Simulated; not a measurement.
# Calculated gradients around a point defect for Na2S with an Na vacancy

Defect: an Na vacancy, cell charge -1, 23 atoms; a supercell of Na2S (antifluorite type, Fm-3m) built from a computed structure from the Materials Project (it need not be an observed phase), with the ions relaxed around the defect (PBE).

Space group F-43m (No. 216); a = 12.9966 Å.

| site | Wyckoff | site symmetry | x | y | z |
| --- | --- | --- | --- | --- | --- |
| Na1 | 24g | 2.mm | 0.7500 | 0.0022 | 0.7500 |
| Na7 | 4b | -43m | 0.0000 | 0.5000 | 0.0000 |
| Na8 | 4d | -43m | 0.7500 | 0.7500 | 0.7500 |
| Na9 | 24f | 2.mm | 0.0000 | 0.7659 | 0.0000 |
| Na15 | 4c | -43m | 0.2500 | 0.2500 | 0.2500 |
| S16 | 16e | .3m | 0.3710 | 0.1290 | 0.3710 |
| S19 | 16e | .3m | 0.8747 | 0.8747 | 0.6253 |

One atom of each set is listed; the run and its k-mesh use a cell of 23 atoms with edges of 9.19, 9.19, 9.19 Å.

The vacancy sits at fractional position (0.5000, 0.0000, 0.5000).

Method: Kohn–Sham DFT, r2SCAN, plane waves and PAW, scalar-relativistic, 500 eV cutoff, Γ-centred 3×3×3 k-points, Fermi–Dirac smearing 0.01 eV, cell charge -1.

C_Q = eQV_zz/h, which is 24.18 MHz for Q = 1 b and V_zz = 10²¹ V/m²; η = (V_xx − V_yy)/V_zz.

Moments used: Q(33S) = -69.40 mb; Q(23Na) = 104.0 mb.

Q: What gradients do the nuclei at and around the defect feel?

A: The run is not spin-polarised.

| site | atoms alike | distance (Å) | V_zz (10²¹ V/m²) | η | C_Q (MHz) |
| --- | --- | --- | --- | --- | --- |
| S16 | 4 | 2.90 | -1.62 | 0.00 | 2.71 |
| Na9 | 6 | 3.04 | -0.76 | 0.95 | -1.92 |
| Na1 | 6 | 4.60 | 0.20 | 0.41 | 0.515 |
| S19 | 4 | 5.39 | -0.37 | 0.00 | 0.614 |
| Na8 | 1 | 5.63 | 0.00 | – | 0 |
| Na15 | 1 | 5.63 | 0.00 | – | 0 |
| Na7 | 1 | 6.50 | 0.00 | – | 0 |

In the pure host every site is cubic and has no gradient, so all of these come from the defect and its images.

The defect repeats with the cell of 23 atoms, so it feels its images. Na1, S19, Na8, Na15 and Na7 lie about as near to a second image as to the first, so V_zz and η there (zeros too) aren't those beside a lone defect. A uniform background compensates the cell's charge. Where η is near 1 the sign of V_zz means little.

Run time: the run behind this (23 atoms in its input) took 79 s on one thread of Arm Neoverse V1. Command: `dft run input.yaml --threads 1 --pin off --max-ram 3072MiB --backend cpu --events-out ev --progress --plain --runs-dir out`. The machine was shared with other jobs. The program was a development build.
